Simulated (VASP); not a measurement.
# A VASP 6.6.1 single-point calculation on CdTe

INCAR

```
SIGMA = 0.02
LASPH = .TRUE.
IBRION = -1
ISIF = 2
NSW = 0
ENCUT = 520
NELM = 91
PREC = Accurate
LCHARG = .FALSE.
ISMEAR = -1
EDIFF = 1E-7
LWAVE = .FALSE.
GGA = RP
LREAL = .FALSE.
NBANDS = 16
```

KPOINTS

```
KPOINTS created by Atomic Simulation Environment
0
Gamma
6 6 6
0 0 0
```

POSCAR

```
Cd Te
 1.0000000000000000
    -0.0126824931000000    3.2672726240999999    3.2672726240999999
     3.2672726240999999   -0.0126824931000000    3.2672726240999999
     3.2672726240999999    3.2672726240999999   -0.0126824931000000
 Cd  Te
   1   1
Cartesian
 -0.0025547429213972 -0.0025547429213972 -0.0025547429213972
  1.6330204316963970  1.6330204316963970  1.6330204316963972
```

The recommended PBE PAW datasets give the neutral cell 18 valence electrons.

Command

```
mpirun -np 1 vasp_std
```

OSZICAR

```
N       E                     dE             d eps       ncg     rms          rms(c)
DAV:   1     0.103102542919E+03    0.10310E+03   -0.82098E+03  1024   0.971E+02
DAV:   2    -0.658446886976E+00   -0.10376E+03   -0.99015E+02  1208   0.237E+02
DAV:   3    -0.431657166777E+01   -0.36581E+01   -0.36533E+01  1224   0.468E+01
DAV:   4    -0.435082260479E+01   -0.34251E-01   -0.34249E-01  1568   0.396E+00
DAV:   5    -0.435090258644E+01   -0.79982E-04   -0.79981E-04  1280   0.183E-01    0.544E+00
DAV:   6    -0.414613636856E+01    0.20477E+00   -0.34223E-01  1144   0.666E+00    0.443E+00
DAV:   7    -0.413428862539E+01    0.11848E-01   -0.11881E-01  1144   0.220E+00    0.164E+00
DAV:   8    -0.413758345012E+01   -0.32948E-02   -0.12022E-02  1128   0.121E+00    0.492E-01
DAV:   9    -0.413870080255E+01   -0.11174E-02   -0.16388E-03  1184   0.372E-01    0.105E-01
DAV:  10    -0.413885640181E+01   -0.15560E-03   -0.17121E-04  1320   0.125E-01    0.612E-02
DAV:  11    -0.413899171730E+01   -0.13532E-03   -0.28524E-04  1080   0.926E-02    0.382E-02
DAV:  12    -0.413899136157E+01    0.35573E-06   -0.43155E-06  1360   0.146E-02    0.297E-02
DAV:  13    -0.413899244934E+01   -0.10878E-05   -0.33080E-06  1240   0.100E-02    0.125E-02
DAV:  14    -0.413899437653E+01   -0.19272E-05   -0.52598E-06  1144   0.111E-02    0.138E-02
DAV:  15    -0.413899457843E+01   -0.20190E-06   -0.40093E-08  1208   0.126E-03    0.115E-02
DAV:  16    -0.413899511769E+01   -0.53925E-06   -0.20874E-07  1192   0.244E-03    0.159E-03
DAV:  17    -0.413899506680E+01    0.50893E-07   -0.17365E-08   800   0.812E-04
   1 F= -.41389951E+01 E0= -.41389951E+01  d E =-.198279E-10
```

From OUTCAR

```
k-points           NKPTS =     32   k-points in BZ     NKDIM =     32   number of bands    NBANDS=     16

   NELECT =      18.0000    total number of electrons

   dimension x,y,z NGX =    36 NGY =   36 NGZ =   36
   dimension x,y,z NGXF=    72 NGYF=   72 NGZF=   72

  energy-cutoff  :      520.00
  volume of cell :       70.16
      direct lattice vectors                 reciprocal lattice vectors
    -0.012682493  3.267272624  3.267272624    -0.152144672  0.152737549  0.152737549
     3.267272624 -0.012682493  3.267272624     0.152737549 -0.152144672  0.152737549
     3.267272624  3.267272624 -0.012682493     0.152737549  0.152737549 -0.152144672

 k-points in reciprocal lattice and weights: KPOINTS created by Atomic Simulation Env
   0.00000000  0.00000000  0.00000000       0.005
   0.16666667  0.00000000  0.00000000       0.028
   0.33333333  0.00000000 -0.00000000       0.028
   0.50000000  0.00000000  0.00000000       0.014
   0.16666667  0.16666667  0.00000000       0.028
   0.33333333  0.16666667 -0.00000000       0.056
   0.50000000  0.16666667 -0.00000000       0.056
  -0.33333333  0.16666667 -0.00000000       0.056
   ...

 E-fermi :   2.6065

 k-point     1 :       0.0000    0.0000    0.0000
  band No.  band energies     occupation
      1      -8.7649      2.00000
      2      -6.0041      2.00000
      3      -6.0041      2.00000
      4      -6.0031      2.00000
      5      -5.7677      2.00000
      6      -5.7677      2.00000
      7       2.1833      2.00000
      8       2.1833      2.00000
      9       2.2117      2.00000
     10       3.0198      0.00000
     11       6.8587      0.00000
     12       6.8587      0.00000
     13       6.9089      0.00000
     14       9.8706      0.00000
     15      11.4991      0.00000
     16      11.4991      0.00000

 k-point     2 :       0.1667    0.0000    0.0000
  band No.  band energies     occupation
      1      -8.6745      2.00000
      2      -5.9872      2.00000
      3      -5.9865      2.00000
      4      -5.9217      2.00000
      5      -5.7687      2.00000
      6      -5.7684      2.00000
      7       0.5336      2.00000
      8       1.9733      2.00000
      9       1.9983      2.00000
     10       4.0853      0.00000
     11       7.0143      0.00000
     12       7.1854      0.00000
     13       7.2214      0.00000
     14      10.7097      0.00000
     15      10.7378      0.00000
     16      10.8248      0.00000

 k-point     3 :       0.3333    0.0000   -0.0000
  band No.  band energies     occupation
      1      -8.4948      2.00000
      2      -5.9577      2.00000
      3      -5.9577      2.00000
      4      -5.7654      2.00000
      5      -5.7644      2.00000
      6      -5.6576      2.00000
      7      -1.2227      2.00000
      8       1.6182      2.00000
      9       1.6420      2.00000
     10       4.2039      0.00000
     11       7.4863      0.00000
     12       7.4985      0.00000
     13       8.5371      0.00000
     14      10.5119      0.00000
     15      11.0757      0.00000
     16      11.1425      0.00000

 ...

  Total        1.2941021      1.2941021      1.2941021      0.0313886      0.0313886      0.0313886
  in kB       29.5509640     29.5509640     29.5509640      0.7167612      0.7167612      0.7167612
  external PRESSURE =      29.5509640 kB  Pullay stress =       0.0000000 kB

 POSITION                                       TOTAL-FORCE (eV/Angst)
 -----------------------------------------------------------------------------------
      6.51931      6.51931      6.51931        -0.001286     -0.001286     -0.001286
      1.63302      1.63302      1.63302         0.001286      0.001286      0.001286
 -----------------------------------------------------------------------------------
    total drift:                                0.000121      0.000121      0.000121

  FREE ENERGIE OF THE ION-ELECTRON SYSTEM (eV)
  ---------------------------------------------------
  free  energy   TOTEN  =        -4.1389950668 eV

  energy  without entropy=       -4.1389950668  energy(sigma->0) =       -4.13899507
```

It converged. Results: gap between bands v and c on the k mesh 0.81 eV; least direct gap on the k mesh 0.81 eV; pressure 3.0 GPa. Band v is the last that the valence electrons fill when counted band by band, and c is the next.

On sound settings PBE gives a gap of 0.66 eV on its mesh and a pressure of 1.4 GPa for the intended cell.

The run took about 47 s on one core of a shared host (Intel Xeon Platinum 8488C) and held 0.22 GiB at most.
